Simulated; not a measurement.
The calculation used DFT PBE, scalar-relativistic, plane waves, PAW. All cells share a 420 eV cutoff and Γ-centred k meshes spaced about 0.3 Å⁻¹ or finer (0.25 for metals, 2π included). No spin polarisation.

Relaxed forms of AlN₂F:

Cell 1.

Space group Cc (No. 9). a = 6.870 Å, b = 5.349 Å, c = 5.330 Å, α = 90.00°, β = 109.60°, γ = 90.00°
| atom | site | symmetry | x | y | z |
| --- | --- | --- | --- | --- | --- |
| Al | 4a | 1 | 0.0190 | 0.2699 | 0.8234 |
| N | 4a | 1 | 0.7301 | 0.3463 | 0.6448 |
| N | 4a | 1 | 0.5683 | 0.4694 | 0.6233 |
| F | 4a | 1 | 0.0614 | 0.4355 | 0.5449 |

Cell 2.

Space group Imma (No. 74). a = 5.486 Å, b = 6.131 Å, c = 4.816 Å, α = 90.00°, β = 90.00°, γ = 90.00°
```tsv
atom	site	symmetry	x	y	z
Al	4a	2/m..	0.0000	0.0000	0.0000
N	8g	.2.	0.2500	0.6476	0.2500
F	4e	mm2	0.0000	0.2500	0.2080
```

Q: How do gap and energy differ between these forms?

A: Gaps on the mesh: 0.54 eV for cell 1, none for cell 2. Lowest in energy is cell 2; cell 1 lies 335 meV/atom higher. The widest gap doesn't belong to the lowest form. Counting F or N atoms around Al (for each partner element, those within 1.25 times its shortest distance or 1.15 times the sum of covalent radii, where it is the nearest in units of that sum or under 1.3): cell 1 (Cc, 11.5 Å³/atom) has Al 6 and N–N pairs (shortest 1.26 Å); cell 2 (Imma, 10.1 Å³/atom) has Al 6 and N–N pairs (shortest 1.26 Å).

Gaps are read on each cell's k mesh and can be smaller between its points; Kohn–Sham gaps at this level usually fall short of measured ones, and a small gap can close altogether. The zero gap of Imma may come from the functional, which often closes small gaps, or the cell may be a true semimetal. With atoms moved at random, cell 2 came back. Cell 1 had no clear such test and can be a saddle point. Some candidate types were left out of the draw beforehand, so a known form may be missing.

Wall times, where recorded: PBE cell relaxation (2 runs, 8 atoms), 53 s to 6 min each on one thread; PBE phonon run, 11 min on 3 threads. They ran on Arm Neoverse V2. Launch command of the longest: `dft run input.yaml --threads 3 --pin off --max-ram 7680MiB --backend cpu --events-out ev --progress --plain --runs-dir out`. This isn't a like-for-like benchmark. The hosts were shared with other jobs. The program was a development build.
